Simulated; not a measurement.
Input

```yaml
crystal:
  lattice:
    - [2.7394554273, 0.0, 0.0]
    - [-1.3697277137, 2.3724379926, 0.0]
    - [0.0, 0.0, 8.9495605067]
  atoms:
    - { symbol: Ir, position: [1.0, 1.0, 0.0] }
    - { symbol: Ir, position: [1.0, 1.0, 0.5] }
    - { symbol: Ir, position: [0.3333333333, 0.6666666667, 0.25] }
    - { symbol: Ir, position: [0.6666666667, 0.3333333333, 0.75] }
hamiltonian:
  xc: pbe
  pseudopotentials:
    kind: paw
    paw:
      Ir: "pseudopotentials/Ir.paw"
basis:
  ecutwfc: 420
  fft_grid_basis: typed
kpoints:
  mp_grid: { grid: [17, 17, 5], shift: [0, 0, 0] }
magnetization:
  spin_polarized: false
scf:
  occupations: { method: fermi_dirac, width: 0.1 }
output:
  write_density: true
  write_potential: true
  elf: true
  volumetric_format: npy
```

Output

```
Engine: dft, x86_64-unknown-linux-gnu
Pseudopotentials: kind: paw
Pseudopotential: Ir, paw, valence charge 17, recommended cutoff 420 eV (normal) 
Functional definition: PBE
  parameter kappa = 0.804
  parameter beta = 0.06672455060314922
  exchange = pbe_x(kappa = kappa, mu = beta*pi^2/3)
  correlation = pbe_c(beta = beta)
Crystal: 4 atoms, lattice volume = 58.165 Å³
Basis set: ecut = 420 eV, 1151 PW (Γ)
Bands: 41, of which v1, the nominal top of the filled ones, is band 34 counted from 1 (33 counted from 0)
Symmetry: 24 space group operations
Space group: P63/mmc (ITA 194), of the structure as read, at distance tolerance 3.9e-5 Å
k-points: 99 of 1445
Non-local potential: Ir, projectors of the file, l = 0: 3, l = 1: 2, l = 2: 2, l = 3: 1
PAW form: soft (Blöchl's): semilocal exchange-correlation on the pseudo side does not see the compensation charge
PAW one-centre angular grid: Ir, 590 points (default); XC on 64 Gauss nodes
Initial density: superposition of atomic densities (neutral atoms: chi_scale 0, normalization atom), corrected by the library's trained network
Initial wavefunctions: pseudopotential atomic-orbital guess
Functional: x = pbe(κ = 0.804, μ = 0.2195149727645171), c = pbe(β = 0.06672455060314922)
SCF iter   1: F=—  HF=-47741.158434 eV  |F-HF|=—  |Δ(HF+E_count)|=         —  Δρ=6.87e-3  dr2=9.89e-3  ethr=1.77e-3  ⟨swp⟩=5.6  Hψ=13414  notcnv=0  defer=8
SCF iter   2: F=—  HF=-47741.164591 eV  |F-HF|=—  |Δ(HF+E_count)|=   6.16e-3  Δρ=3.93e-3  dr2=3.30e-3  ethr=1.45e-5  ⟨swp⟩=2.0  Hψ=6301  notcnv=0  defer=9
SCF iter   3: F=—  HF=-47741.166603 eV  |F-HF|=—  |Δ(HF+E_count)|=   2.01e-3  Δρ=3.44e-4  dr2=3.20e-5  ethr=4.85e-6  ⟨swp⟩=2.0  Hψ=5739  notcnv=0  defer=9
SCF iter   4: F=—  HF=-47741.166620 eV  |F-HF|=—  |Δ(HF+E_count)|=   1.76e-5  Δρ=7.67e-5  dr2=3.26e-6  ethr=4.71e-8  ⟨swp⟩=2.2  Hψ=6333  notcnv=0  defer=9
SCF iter   5: F=—  HF=-47741.166621 eV  |F-HF|=—  |Δ(HF+E_count)|=   5.14e-7  Δρ=2.14e-5  dr2=2.13e-7  ethr=4.79e-9  ⟨swp⟩=2.1  Hψ=5860  notcnv=0  defer=9
SCF iter   6: F=-47741.166621 eV  HF=-47741.166621 eV  |F-HF|=2.25e-9  |Δ(HF+E_count)|=  5.09e-11  Δρ=4.00e-6  dr2=7.05e-9  ethr=1.47e-10  ⟨swp⟩=2.8  Hψ=7811  notcnv=0
SCF 1 converged in 6 iterations: F = -47741.166621 eV  dr2 = 7.05e-9
SCF converged after 6 iterations
Free energy (F): -47741.166621 eV
Harris-Foulkes:  -47741.166621 eV  (|F-HF|=2.25e-9)
Internal energy: -47741.029143 eV  (E = F + TS)
E sigma→0 (E₀):  -47741.097882 eV
Entropy (-TS):   -0.137477 eV (-34.369 meV/atom)
Fermi energy:    24.966547 eV
--- Per-component energies (eV) ---
  E_band       = -380.477469
  E_kinetic    = 2489.503374
  E_local      = -4381.416727  (includes V_loc(G=0)·N_el)
  E_nonlocal   = 290.088039
  E_hartree    = 1673.892592
  E_xc         = -1071.143909
  E_vxc        = -1199.412702  (∫ρ·V_xc dr)
  E_paw        = -36893.294116  (= ΣΔE_a)
  E_vpaw       = -927.022252  (= ΣTr[D̂ρ^β])
  E_aug_tail   = 0.000219  (compensation charges beyond the density's cutoff)
  E_ewald      = -9848.658615
  E_smearing   = -0.137477  (= −TS)
  E_closure    = -0.000000  (closes the sum)
  Σ components = -47741.166621   (vs F -47741.166621, Δ=0.00e0)
--- Band table (eV; the first three rows and the last of 99) ---
  k-point 0: bands = ["-67.8395", "-67.8128", "-67.8083", "-67.7814", "-25.0686", "-24.7261", "-24.7099", "-24.4492", "-24.4492", "-24.4012", "-24.4012", "-24.3962", "-24.3962", "-24.3536", "-24.3477", "-24.3477", "14.1122", "16.2743", "16.2909", "17.1254", "20.7193", "20.7555", "21.1360", "21.1360", "21.1892", "21.1892", "21.2031", "21.6449", "21.6449", "21.7707", "21.7707", "23.2372", "23.2372", "23.9743", "23.9743", "24.2330", "24.6255", "24.6255", "25.6333", "25.6333", "31.8708"]
  k-point 1: bands = ["-67.8381", "-67.8197", "-67.8013", "-67.7829", "-25.0517", "-24.8280", "-24.6067", "-24.4467", "-24.4467", "-24.4145", "-24.4145", "-24.3828", "-24.3828", "-24.3717", "-24.3502", "-24.3502", "14.2212", "15.6549", "16.7717", "17.1287", "20.6928", "21.1080", "21.1493", "21.1689", "21.1689", "21.2269", "21.2269", "21.5893", "21.5893", "21.7080", "21.7080", "23.3197", "23.3197", "23.8152", "23.9057", "23.9057", "24.7403", "24.7403", "25.5470", "25.5470", "32.4334"]
  k-point 2: bands = ["-67.8340", "-67.8277", "-67.7933", "-67.7870", "-25.0027", "-24.9258", "-24.5054", "-24.4396", "-24.4396", "-24.4285", "-24.4285", "-24.4243", "-24.3687", "-24.3687", "-24.3574", "-24.3574", "14.5396", "15.0377", "17.0334", "17.1193", "20.8251", "21.0060", "21.2554", "21.2554", "21.3042", "21.3042", "21.4941", "21.4941", "21.5670", "21.5670", "21.8640", "22.8695", "23.5158", "23.5158", "23.7345", "23.7345", "25.0111", "25.0111", "25.3151", "25.3151", "33.8148"]
  k-point 98: bands = ["-67.7701", "-67.7699", "-67.7647", "-67.7645", "-24.9127", "-24.9081", "-24.8857", "-24.8612", "-24.7911", "-24.7752", "-24.7449", "-24.7195", "-24.5790", "-24.5445", "-24.5264", "-24.5211", "18.6631", "18.6653", "19.0686", "19.1524", "19.5781", "19.6409", "19.9055", "20.0240", "20.8982", "20.9947", "21.0232", "21.1477", "22.6551", "22.7267", "23.6308", "23.7339", "25.1144", "25.2639", "25.5250", "25.5832", "29.8536", "30.2782", "30.4120", "30.8969", "31.5132"]
```

Launched by

```sh
dft run input.yaml --threads 1 --pin off --max-ram 3584MiB --backend cpu --events-out ev --progress --plain --runs-dir out
```

On 1 thread of Intel(R) Xeon(R) Platinum 8259CL CPU @ 2.50GHz (Skylake/Cascade Lake) (shared host) this took about 14 s of wall time and 14 s of CPU time.
